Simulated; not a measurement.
Free-standing sheet of ZrS2 (a trial structure of the 1T type):

```
Zr S
1.0
     3.64861    0.00000    0.00000
    -1.82430    3.15979    0.00000
     0.00000    0.00000   32.00000
Zr S
1 2
Cartesian
  0.0000 0.0000 16.0000
  0.0000 2.1065 17.4589
  1.8243 1.0533 14.5411
```

Computed with DFT PBE+D3(BJ), scalar-relativistic, plane waves, PAW. Cutoff 420 eV; k points 12×12×1 on the computed 3-atom cell (Γ-centred); Gaussian smearing, width 0.02 eV; no spin polarisation. The sheet is isolated along c (Coulomb cut-off).

Without a field its gap is 1.10 eV.

Question: An external electric field is applied along +c with the atoms held. How do the gap, the energy and the largest force respond?

Answer:
```json
{"field (V/Å)": "-0.20", "gap": "1.10 eV", "ΔE (meV/cell)": "-6.0", "largest force (eV/Å)": "0.081"}
{"field (V/Å)": "+0.10", "gap": "1.10 eV", "ΔE (meV/cell)": "-1.5", "largest force (eV/Å)": "0.041"}
{"field (V/Å)": "+0.20", "gap": "1.10 eV", "ΔE (meV/cell)": "-6.0", "largest force (eV/Å)": "0.081"}
{"field (V/Å)": "+0.35", "gap": "1.11 eV", "ΔE (meV/cell)": "-18.5", "largest force (eV/Å)": "0.142"}
```

Wall time of the runs with 3 atoms in the input: PBE+D3(BJ) single point (4 runs), 24 to 30 s each on one thread of Intel Xeon at 2.7 GHz; PBE+D3(BJ) cell relaxation, 32 s on one thread of Intel Xeon Platinum 8488C (Sapphire Rapids). Each time covers all that its run computed. The hosts were shared, so the times are rough. The program was a development build.
